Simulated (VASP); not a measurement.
# Rh (an interface model) in VASP: notebook, part 2 of 2

VASP 6.6.1.

**3. Single point, PBE**

INCAR

```
PREC = Accurate ; ENCUT = 700
EDIFF = 1E-6 ; ISMEAR = 1
SIGMA = 0.1 ; LREAL = False
LASPH = True ; NELM = 100
ALGO = Fast ; ISIF = 2
LWAVE = False ; LCHARG = False
GGA = PE ; KPAR = 2
```

KPOINTS

```
regular mesh
0
Gamma
  20 20 6
```

POSCAR

```
Rh                                      
1.0
    2.7081765100      0.0000000000      0.0000000000
   -1.3540882600      2.3453496800      0.0000000000
    0.0000000000      0.0000000000     13.2756761200
  Rh            
     6
Direct
     0.0000000000000000    0.0000000000000000    0.0000000000000000
     0.3333330000000032    0.6666669999999968    0.1672870566129271
     0.6666669999999968    0.3333330000000032    0.3327131033870719
     0.0000000000000000    0.0000000000000000    0.5000001499999982
     0.6666669999999968    0.3333330000000032    0.6672872066129253
     0.3333330000000032    0.6666669999999968    0.8327132533870772
```

Potentials or basis: VASP PAW PBE potentials, release 64 (Rh_pv).

On the command line:

```sh
cat potpaw_PBE.64/Rh_pv/POTCAR > POTCAR
mpirun -np 2 vasp_std > vasp.out
```

OUTCAR:

```text
PREC = Accurate
   ENCUT = 700
   EDIFF = 1E-6
   ISMEAR = 1
   LREAL = False
   LASPH = True
   NELM = 100
   ISIF = 2
   GGA = PE

 ion  position               nearest neighbor table
   1  0.000  0.000  0.000-   6 2.72   6 2.72   6 2.72   2 2.72   2 2.72   2 2.72
   2  0.333  0.667  0.167-   3 2.70   3 2.70   3 2.70   1 2.72   1 2.72   1 2.72
   3  0.667  0.333  0.333-   2 2.70   2 2.70   2 2.70   4 2.72   4 2.72   4 2.72
   4  0.000  0.000  0.500-   3 2.72   5 2.72   3 2.72   3 2.72   5 2.72   5 2.72
   5  0.667  0.333  0.667-   6 2.70   6 2.70   6 2.70   4 2.72   4 2.72   4 2.72
   6  0.333  0.667  0.833-   5 2.70   5 2.70   5 2.70   1 2.72   1 2.72   1 2.72

  LATTYP: Found a hexagonal cell.
 ALAT       =     2.7081765100
 C/A-ratio  =     4.9020719554

  Lattice vectors:

 A1 = (   2.7081765100,   0.0000000000,   0.0000000000)
 A2 = (  -1.3540882600,   2.3453496800,   0.0000000000)
 A3 = (   0.0000000000,   0.0000000000,  13.2756761200)

Analysis of symmetry for initial positions (statically):
=====================================================================
 Subroutine PRICEL returns:
 Original cell was already a primitive cell.

 Routine SETGRP: Setting up the symmetry group for a
 hexagonal supercell.

 Subroutine GETGRP returns: Found 24 space group operations
 (whereof 12 operations were pure point group operations)
 out of a pool of 24 trial point group operations.

The static configuration has the point symmetry D_3h.
 The point group associated with its full space group is D_6h.

Analysis of symmetry for dynamics (positions and initial velocities):
=====================================================================
 Subroutine PRICEL returns:
 Original cell was already a primitive cell.

 Routine SETGRP: Setting up the symmetry group for a
 hexagonal supercell.

 Subroutine GETGRP returns: Found 24 space group operations
 (whereof 12 operations were pure point group operations)
 out of a pool of 24 trial point group operations.

The dynamic configuration has the point symmetry D_3h.
 The point group associated with its full space group is D_6h.

 Subroutine INISYM returns: Found 24 space group operations
 (whereof 12 operations are pure point group operations),
 and found     1 'primitive' translations

----------------------------------------------------------------------------------------

                                     Primitive cell

  volume of cell :      84.3221

  direct lattice vectors                    reciprocal lattice vectors
     2.708176510  0.000000000  0.000000000     0.369252150  0.213187827  0.000000000
    -1.354088260  2.345349680  0.000000000     0.000000000  0.426375652  0.000000000
     0.000000000  0.000000000 13.275676120     0.000000000  0.000000000  0.075325730

  length of vectors
     2.708176510  2.708176534 13.275676120     0.426375656  0.426375652  0.075325730

  position of ions in fractional coordinates (direct lattice)
     0.000000000  0.000000000  0.000000000
     0.333333000  0.666667000  0.167287057
     0.666667000  0.333333000  0.332713103
     0.000000000  0.000000000  0.500000150
     0.666667000  0.333333000  0.667287207
     0.333333000  0.666667000  0.832713253

  ion indices of the primitive-cell ions
   primitive index   ion index
                 1           1
                 2           2
[... 38 lines left out ...]
  0.250000  0.000000  0.000000      6.000000
[... 16 lines left out ...]
  0.200000  0.100000  0.000000     12.000000
  0.250000  0.100000  0.000000     12.000000
 [... further k-points ...]
   k-points           NKPTS =    176   k-points in BZ     NKDIM =    176   number of bands    NBANDS=     54
   number of dos      NEDOS =    301   number of ions     NIONS =      6
   total plane-waves  NPLWV =  69120
   dimension x,y,z NGX =    24 NGY =   24 NGZ =  120
   dimension x,y,z NGXF=    48 NGYF=   48 NGZF=  240
   ions per type =               6
   NGX,Y,Z   is equivalent  to a cutoff of  14.73, 14.73, 15.03 a.u.
   NGXF,Y,Z  is equivalent  to a cutoff of  29.47, 29.47, 30.05 a.u.
 SYSTEM =  unknown system
   PREC   = accura    normal or accurate (medium, high low for compatibility)
   ISTART =      0    job   : 0-new  1-cont  2-samecut
   ICHARG =      2    charge: 1-file 2-atom 10-const
   ISPIN  =      1    spin polarized calculation?
   LNONCOLLINEAR =      F non collinear calculations
   LSORBIT =      F    spin-orbit coupling
   LASPH  =      T    aspherical Exc in radial PAW
   ENCUT  =  700.0 eV  51.45 Ry    7.17 a.u.   5.84  5.84 28.64*2*pi/ulx,y,z
   NELM   =    100;   NELMIN=  2; NELMDL= -5     # of ELM steps
   EDIFF  = 0.1E-05   stopping-criterion for ELM
   LREAL  =      F    real-space projection
   EDIFFG = 0.1E-04   stopping-criterion for IOM
   NSW    =      0    number of steps for IOM
   IBRION =     -1    ionic relax: 0-MD 1-quasi-New 2-CG
   NFREE  =      0    steps in history (QN), initial steepest desc. (CG)
   ISIF   =      2    stress and relaxation
   ISYM   =      2    0-nonsym 1-usesym 2-fastsym
   POTIM  = 0.5000    time-step for ionic-motion
   TEBEG  =    0.0;   TEEND  =   0.0 temperature during run
   PSTRESS=    0.0 pullay stress
   NELECT =      90.0000    total number of electrons
   NUPDOWN=      -1.0000    fix difference up-down
   EMIN   =  10.00;   EMAX   =-10.00  energy-range for DOS
   EFERMI =   0.00;   METHOD = LEGACY
   ISMEAR =     1;   SIGMA  =   0.10  broadening in eV -4-tet -1-fermi 0-gaus
   EFERMI_NEDOS =   21; number of points for ismear=-14 and -15
   IALGO  =     68    algorithm
   IMIX   =      4    mixing-type and parameters
     AMIX     =   0.40;   BMIX     =  1.00
     AMIX_MAG =   1.60;   BMIX_MAG =  1.00
  volume/ion in A,a.u.               =      14.05        94.84
  Fermi-wavevector in a.u.,A,eV,Ry     =   1.673049  3.161604 38.083960  2.799092
  Thomas-Fermi vector in A             =   2.758088
   LORBIT       =      0    0 simple, 1 ext, 2 COOP (PROOUT), +10 PAW based schemes
   GGA     = PE    functional components
   LHFCALC =     F    Hartree Fock is set to
   AEXX    =    0.0000 exact exchange contribution
   IVDW    =     0    specifies the selected vdW correction
   LEPSILON=     F    determine dielectric tensor
   LRPA    =     F    only Hartree local field effects (RPA)
 non-spin polarized calculation
 RMM-DIIS sequential band-by-band and
 Methfessel and Paxton  Order N= 1 SIGMA  =   0.10
  energy-cutoff  :      700.00
  volume of cell :       84.32
 maximum number of plane-waves:      3584
 NGX is ok and might be reduce to    24
   NGX = 11   NGY = 11   NGZ = 57

 number of electron      89.9999997 magnetization

 Free energy of the ion-electron system (eV)
  ---------------------------------------------------
  ext. energy  EPLUGINS =         0.00000000
  ---------------------------------------------------
  free energy    TOTEN  =       -43.48227826 eV

  energy without entropy =      -43.48261559  energy(sigma->0) =      -43.48239070

 E-fermi :  11.5250     XC(G=0): -13.8899

 val. band max:       11.5236781961   @ k =   0.3500   0.2000   0.3333
 cond. band min:      11.5267805328   @ k =   0.2500   0.2500   0.1667
 fundamental gap:      0.0031023367
 Fermi energy:        11.5249979702

 k-point     1 :       0.0000    0.0000    0.0000
  band No.  band energies     occupation
      1     -35.5119      2.00000
      2     -35.3736      2.00000
      3     -35.3165      2.00000
      4     -35.0201      2.00000
      5     -34.9893      2.00000
      6     -34.9285      2.00000
[... 1357 lines left out ...]
     53      14.8494      0.00000
     54      19.0545      0.00000

 [... further k-points ...]

------------------------ aborting loop because EDIFF is reached ----------------------------------------

  FORCE on cell =-STRESS in cart. coord.  units (eV):
  Direction    XX          YY          ZZ          XY          YZ          ZX
  --------------------------------------------------------------------------------------
  -------------------------------------------------------------------------------------
  Total        0.1449023      0.1449023      0.0386805     -0.0000000      0.0000000      0.0000000
  in kB        2.7532432      2.7532433      0.7349569     -0.0000000      0.0000000      0.0000000
  external PRESSURE =       2.0804811 kB  Pullay stress =       0.0000000 kB

 VOLUME and BASIS-vectors are now :
 -----------------------------------------------------------------------------
  energy-cutoff  :      700.00
  volume of cell :       84.32
      direct lattice vectors                 reciprocal lattice vectors
     2.708176510  0.000000000  0.000000000     0.369252150  0.213187827  0.000000000
    -1.354088260  2.345349680  0.000000000     0.000000000  0.426375652  0.000000000
     0.000000000  0.000000000 13.275676120     0.000000000  0.000000000  0.075325730

 POSITION                                       TOTAL-FORCE (eV/Angst)
 -----------------------------------------------------------------------------------
      0.00000      0.00000      0.00000        -0.000000      0.000000      0.000000
     -0.00000      1.56357      2.22085         0.000000     -0.000000      0.003344
      1.35409      0.78178      4.41699        -0.000000      0.000000     -0.003344
      0.00000      0.00000      6.63784        -0.000000      0.000000      0.000000
      1.35409      0.78178      8.85869        -0.000000      0.000000      0.003344
     -0.00000      1.56357     11.05483         0.000000     -0.000000     -0.003344
 -----------------------------------------------------------------------------------
    total drift:                               -0.000000      0.000000     -0.010324

  FREE ENERGIE OF THE ION-ELECTRON SYSTEM (eV)
  ---------------------------------------------------
  free  energy   TOTEN  =       -43.4822782565 eV

  energy  without entropy=      -43.4826155903  energy(sigma->0) =      -43.48239070
```

It took 7.1 min on 2 MPI ranks of Intel Xeon Platinum 8375C at 2.90GHz (Ice Lake), shared host; peak memory 0.84 GiB.

What came out:

* Free energy: -43.4823 eV
* Pressure: 0.2 GPa
* Largest force: 0.003 eV/Å
* Band gap on the k mesh: none (metal or under the smearing width)

Forces in eV/Å, atoms in the order of the input:
```
Rh   0.000  0.000  0.000
Rh   0.000  0.000  0.003
Rh   0.000  0.000 -0.003
Rh   0.000  0.000  0.000
Rh   0.000  0.000  0.003
Rh   0.000  0.000 -0.003
```
